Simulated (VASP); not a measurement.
# MnF2 (R-3m) in VASP: further runs, part 2 of 2

VASP 6.6.1. Earlier steps stand in the parts before.

### 3 Single point, LDA+U

File INCAR:

```
  PREC = Accurate
  ENCUT = 520
  EDIFF = 1E-6
  ISMEAR = 0
  SIGMA = 0.05
  LREAL = False
  LASPH = True
  NELM = 100
  ALGO = Normal
  ISIF = 2
  LWAVE = False
  LCHARG = False
  LMAXMIX = 4
  LDAU = True
  LDAUTYPE = 2
  LDAUL = 2 -1
  LDAUU = 7 0
  LDAUJ = 0 0
  LDAUPRINT = 1
  GGA = CA
```

File KPOINTS:

```
Automatic mesh
0
Gamma
  7 7 7
```

File POSCAR:

```
MnF2
1.0
    1.5868133000      0.9161470900      4.7975342500
   -1.5868133000      0.9161470900      4.7975342500
    0.0000000000     -1.8322941800      4.7975342500
Mn F
1 2
Direct
    0.0000000000      0.0000000000      0.0000000000
    0.2520000000      0.2520000000      0.2520000000
    0.7480000000      0.7480000000      0.7480000000
```

Potentials or basis: VASP PAW LDA potentials, release 64 (Mn_pv, F).

Command:

```
> cat potpaw_LDA.64/Mn_pv/POTCAR potpaw_LDA.64/F/POTCAR > POTCAR
> mpirun -np 1 vasp_std > vasp.out
```

OUTCAR:

```text
PREC = Accurate
   ENCUT = 520
   EDIFF = 1E-6
   ISMEAR = 0
   LREAL = False
   LASPH = True
   NELM = 100
   ISIF = 2
   GGA = CA

 ion  position               nearest neighbor table
   1  0.000  0.000  0.000-   3 2.17   3 2.17   2 2.17   2 2.17   3 2.17   2 2.17
   2  0.252  0.252  0.252-   1 2.17   1 2.17   1 2.17
   3  0.748  0.748  0.748-   1 2.17   1 2.17   1 2.17

  LATTYP: Found a trigonal (rhomboedric) cell.
 ALAT       =     5.1355269272
 COS(alpha) =     0.8090535270

  Lattice vectors:

 A1 = (   1.5868133000,   0.9161470900,   4.7975342500)
 A2 = (  -1.5868133000,   0.9161470900,   4.7975342500)
 A3 = (   0.0000000000,  -1.8322941800,   4.7975342500)

Analysis of symmetry for initial positions (statically):
=====================================================================
 Subroutine PRICEL returns:
 Original cell was already a primitive cell.

 Routine SETGRP: Setting up the symmetry group for a
 trigonal (rhombohedral) supercell.

 Subroutine GETGRP returns: Found 12 space group operations
 (whereof 12 operations were pure point group operations)
 out of a pool of 12 trial point group operations.

The static configuration has the point symmetry D_3d.

Analysis of symmetry for dynamics (positions and initial velocities):
=====================================================================
 Subroutine PRICEL returns:
 Original cell was already a primitive cell.

 Routine SETGRP: Setting up the symmetry group for a
 trigonal (rhombohedral) supercell.

 Subroutine GETGRP returns: Found 12 space group operations
 (whereof 12 operations were pure point group operations)
 out of a pool of 12 trial point group operations.

The dynamic configuration has the point symmetry D_3d.

 Subroutine INISYM returns: Found 12 space group operations
 (whereof 12 operations are pure point group operations),
 and found     1 'primitive' translations

----------------------------------------------------------------------------------------

                                     Primitive cell

  volume of cell :      41.8466

  direct lattice vectors                    reciprocal lattice vectors
     1.586813300  0.916147090  4.797534250     0.315096930  0.181921297  0.069480136
    -1.586813300  0.916147090  4.797534250    -0.315096930  0.181921297  0.069480136
     0.000000000 -1.832294180  4.797534250     0.000000000 -0.363842594  0.069480136

  length of vectors
     5.135526927  5.135526927  5.135526929     0.370417228  0.370417228  0.370417227

  position of ions in fractional coordinates (direct lattice)
     0.000000000  0.000000000  0.000000000
     0.252000000  0.252000000  0.252000000
     0.748000000  0.748000000  0.748000000

  ion indices of the primitive-cell ions
   primitive index   ion index
                 1           1
[... 96 lines left out ...]
  Fermi-wavevector in a.u.,A,eV,Ry     =   1.414629  2.673262 27.227651  2.001176
  Thomas-Fermi vector in A             =   2.536152
   LORBIT       =      0    0 simple, 1 ext, 2 COOP (PROOUT), +10 PAW based schemes
 LDA+U is selected, type is set to LDAUTYPE =  2
   angular momentum for each species LDAUL =     2   -1
   U (eV)           for each species LDAUU =   7.0  0.0
   J (eV)           for each species LDAUJ =   0.0  0.0
   GGA     = CA    functional components
   LHFCALC =     F    Hartree Fock is set to
   AEXX    =    0.0000 exact exchange contribution
   IVDW    =     0    specifies the selected vdW correction
   LEPSILON=     F    determine dielectric tensor
   LRPA    =     F    only Hartree local field effects (RPA)
 non-spin polarized calculation
 Gauss-broadening in eV      SIGMA  =   0.05
  energy-cutoff  :      520.00
  volume of cell :       41.85
 maximum number of plane-waves:      1144
 NGX is ok and might be reduce to    40
   NGX = 19   NGY = 19   NGZ = 19

 number of electron      27.0000001 magnetization

 Free energy of the ion-electron system (eV)
  ---------------------------------------------------
  ext. energy  EPLUGINS =         0.00000000
  ---------------------------------------------------
  free energy    TOTEN  =       -11.49767285 eV

  energy without entropy =      -11.48864071  energy(sigma->0) =      -11.49315678

atom =   1  type =  1  l = 2

 onsite density matrix

spin component  1

  0.5249 -0.0000  0.0000 -0.2833 -0.0000
 -0.0000  0.2499 -0.0000  0.0000 -0.2833
  0.0000 -0.0000  0.9432  0.0000  0.0000
 -0.2833  0.0000  0.0000  0.2499  0.0000
 -0.0000 -0.2833  0.0000  0.0000  0.5249

spin component  2

  0.5249 -0.0000  0.0000 -0.2833 -0.0000
 -0.0000  0.2499 -0.0000  0.0000 -0.2833
  0.0000 -0.0000  0.9432  0.0000  0.0000
 -0.2833  0.0000  0.0000  0.2499  0.0000
 -0.0000 -0.2833  0.0000  0.0000  0.5249

 occupancies and eigenvectors

  o =  0.0726  v =  0.5307  0.0000 -0.0000  0.8475  0.0000  0.0000  0.0000  0.0000  0.0000  0.0000      0.0000  0.0000  0.0000  0.0000  0.0000  0.0000  0.0000  0.0000  0.0000  0.0000
  o =  0.0726  v =  0.0000  0.0000  0.0000  0.0000  0.0000  0.5307  0.0000 -0.0000  0.8475  0.0000      0.0000  0.0000  0.0000  0.0000  0.0000  0.0000  0.0000  0.0000  0.0000  0.0000
  o =  0.0726  v =  0.0000 -0.8475  0.0000  0.0000 -0.5307  0.0000  0.0000  0.0000  0.0000  0.0000      0.0000  0.0000  0.0000  0.0000  0.0000  0.0000  0.0000  0.0000  0.0000  0.0000
  o =  0.0726  v =  0.0000  0.0000  0.0000  0.0000  0.0000  0.0000 -0.8475  0.0000  0.0000 -0.5307      0.0000  0.0000  0.0000  0.0000  0.0000  0.0000  0.0000  0.0000  0.0000  0.0000
  o =  0.7023  v =  0.0000  0.0000  0.0000  0.0000  0.0000 -0.8475  0.0000 -0.0000  0.5307  0.0000      0.0000  0.0000  0.0000  0.0000  0.0000  0.0000  0.0000  0.0000  0.0000  0.0000
  o =  0.7023  v = -0.8475  0.0000 -0.0000  0.5307  0.0000  0.0000  0.0000  0.0000  0.0000  0.0000      0.0000  0.0000  0.0000  0.0000  0.0000  0.0000  0.0000  0.0000  0.0000  0.0000
  o =  0.7023  v =  0.0000 -0.5307 -0.0000  0.0000  0.8475  0.0000  0.0000  0.0000  0.0000  0.0000      0.0000  0.0000  0.0000  0.0000  0.0000  0.0000  0.0000  0.0000  0.0000  0.0000
  o =  0.7023  v =  0.0000  0.0000  0.0000  0.0000  0.0000  0.0000 -0.5307 -0.0000  0.0000  0.8475      0.0000  0.0000  0.0000  0.0000  0.0000  0.0000  0.0000  0.0000  0.0000  0.0000
  o =  0.9432  v =  0.0000 -0.0000  1.0000  0.0000  0.0000  0.0000  0.0000  0.0000  0.0000  0.0000      0.0000  0.0000  0.0000  0.0000  0.0000  0.0000  0.0000  0.0000  0.0000  0.0000
  o =  0.9432  v =  0.0000  0.0000  0.0000  0.0000  0.0000  0.0000 -0.0000  1.0000  0.0000  0.0000      0.0000  0.0000  0.0000  0.0000  0.0000  0.0000  0.0000  0.0000  0.0000  0.0000

 number of electron      27.0000001 magnetization

 Free energy of the ion-electron system (eV)
  ---------------------------------------------------
  ext. energy  EPLUGINS =         0.00000000
  ---------------------------------------------------
  free energy    TOTEN  =       -12.88019281 eV

  energy without entropy =      -12.86553614  energy(sigma->0) =      -12.87286448

 E-fermi :   0.1102     XC(G=0): -10.1731

 val. band max:        0.0849792189   @ k =  -0.2857   0.2857   0.0000
 cond. band min:       0.1159177893   @ k =  -0.4286   0.4286   0.1429
 fundamental gap:      0.0309385704
 Fermi energy:         0.1102188963

 k-point     1 :       0.0000    0.0000    0.0000
  band No.  band energies     occupation
      1     -46.3293      2.00000
      2     -46.3293      2.00000
      3     -45.8998      2.00000
      4     -21.8035      2.00000
      5     -21.2795      2.00000
      6      -5.2608      2.00000
[... 457 lines left out ...]
      4     -21.5782      2.00000
      5     -21.3251      2.00000
      6      -4.6445      2.00000
[... 9 lines left out ...]
     16       4.6648      0.00000
     17       5.7470      0.00000

 [... further k-points ...]
[... 5 lines left out ...]
  --------------------------------------------------------------------------------------
  -------------------------------------------------------------------------------------
  Total       -5.5714392     -5.5714393     -4.8255913      0.0000000     -0.0000000      0.0000000
  in kB     -213.3131389   -213.3131408   -184.7569329      0.0000000     -0.0000000      0.0000000
  external PRESSURE =    -203.7944042 kB  Pullay stress =       0.0000000 kB

 VOLUME and BASIS-vectors are now :
 -----------------------------------------------------------------------------
  energy-cutoff  :      520.00
  volume of cell :       41.85
      direct lattice vectors                 reciprocal lattice vectors
     1.586813300  0.916147090  4.797534250     0.315096930  0.181921297  0.069480136
    -1.586813300  0.916147090  4.797534250    -0.315096930  0.181921297  0.069480136
     0.000000000 -1.832294180  4.797534250     0.000000000 -0.363842594  0.069480136

 POSITION                                       TOTAL-FORCE (eV/Angst)
 -----------------------------------------------------------------------------------
      0.00000      0.00000      0.00000        -0.000000     -0.000000      0.000000
      0.00000      0.00000      3.62694         0.000000      0.000000      1.841666
      0.00000      0.00000     10.76567         0.000000     -0.000000     -1.841666
 -----------------------------------------------------------------------------------
    total drift:                               -0.000000      0.000000     -0.000000

  FREE ENERGIE OF THE ION-ELECTRON SYSTEM (eV)
  ---------------------------------------------------
  free  energy   TOTEN  =       -12.8801928149 eV

  energy  without entropy=      -12.8655361394  energy(sigma->0) =      -12.87286448
```

Run time: 44 s. Hardware: 1 thread of Intel Xeon 6975P-C (Granite Rapids), shared host; peak memory 0.2 GiB.

Results:

| Quantity | Value |
| --- | --- |
| Free energy | -12.8802 eV |
| Pressure | -20.4 GPa |
| Largest force | 1.842 eV/Å |
| Band gap on the k mesh | none (metal or under the smearing width) |

Forces on the atoms (eV/Å):
```
Mn   0.000  0.000  0.000
F    0.000  0.000  1.842
F    0.000  0.000 -1.842
```

Levels at points of the mesh, in eV from the Fermi level:
| k point | band 9 | band 10 | band 11 | band 12 | band 13 | band 14 | band 15 | band 16 | band 17 |
| --- | --- | --- | --- | --- | --- | --- | --- | --- | --- |
| (0.00, 0.00, 0.00) | -2.83 | -2.83 | -2.46 | -0.95 | -0.26 | -0.26 | 3.22 | 4.54 | 4.54 |

Eigenvalues of the final occupation matrices:
| site | spin | trace | eigenvalues |
| --- | --- | --- | --- |
| site 1 d | 1 | 2.49 | 0.07 0.07 0.70 0.70 0.94 |
| site 1 d | 2 | 2.49 | 0.07 0.07 0.70 0.70 0.94 |

Caveat: an odd number of electrons without spin polarisation forces a metal; a magnetic or distorted state may lie lower; the run has no spin polarisation; U without spin polarisation on a metal has little footing.
